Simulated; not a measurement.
**Structures of Mg2NCl: which is lowest?**

Plane-wave DFT with scalar-relativistic PAW potentials, cutoff 420 eV, Γ-centred meshes chosen by cell and gap, Gaussian smearing with energies taken to zero width. Every cell was relaxed (cell and atoms) in a run of its own, within the symmetry of its start. Functional: PBEsol.

Relaxed structures (starts from databases or built by putting these elements on another compound's sites):
A. P6_3/mmc, 8 atoms in the computed cell, a = 3.263 Å, c = 13.953 Å; sites (symmetry × multiplicity) Mg 3m. × 4, N -6m2 × 2, Cl -3m. × 2; start: built
B. P-3m1, 4 atoms in the computed cell, a = 3.261 Å, c = 6.287 Å; sites (symmetry × multiplicity) Mg 3m. × 2, N -3m. × 1, Cl -3m. × 1; start: built

Rank them by energy. Could pressure change the order?

```tsv
structure	group	E − E(lowest) (meV/atom)	V (Å³/atom)	gap on mesh (eV)
B	P-3m1	0.0	14.47	1.65
A	P6_3/mmc	265	16.08	0.58
```

B is lowest, 265 meV/atom under A. The lowest is also the densest of these, so pressure wouldn't bring one of the others in at first order. Other structures may lie lower than all of these, and vibrations aren't counted.

Time and hardware: of two timed runs behind this (PBEsol cell relaxation; inputs of 4 to 8 atoms), the shorter took 9.3 s of wall time and the longer 74 s, on one thread of Arm Neoverse V1. The hosts were shared, and the program was a development build.
